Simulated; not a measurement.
A plane-wave DFT run (scalar-relativistic PAW potentials unless the input names others): input and command.

```yaml
crystal:
  lattice:
    - [0.0, 3.179224914, 3.179224914]
    - [3.179224914, 0.0, 3.179224914]
    - [3.179224914, 3.179224914, 0.0]
  atoms:
    - { symbol: Mg, position: [0.75, 0.75, 0.75], spin: 2.0 }
    - { symbol: Mg, position: [0.25, 0.25, 0.25] }
    - { symbol: Si, position: [0.0, 0.0, 0.0] }
basis:
  ecutwfc: 420
kpoints:
  mp_grid: { grid: [10, 10, 10] }
hamiltonian:
  xc: pbe
scf:
  occupations: { method: gaussian, width: 0.01 }
  max_iter: 80
output:
  forces: true
  eigenvalues: true
  stress: true
relax:
  adjacent_minimum: "off"
  f_tol: 0.01
  max_steps: 80
  cell: { stress_tol: 0.05 }
```

```bash
dft run input.yaml --threads 1 --pin off --max-ram 2560MiB --backend cpu --events-out ev --progress --plain --runs-dir out
```

Q: What is wrong with this input?

A: The program refuses it, because of a moment without spin polarisation (crystal.atoms[0].spin: not typed → 2.0). Without that key it is accepted.

Abridged log:
```
Error: inconsistent input (magnetization.spin_polarized): false but per-atom `spin:`, `per_species`, `initial_magnetization`, `magnetic_field`, or `spin_locking` is set
```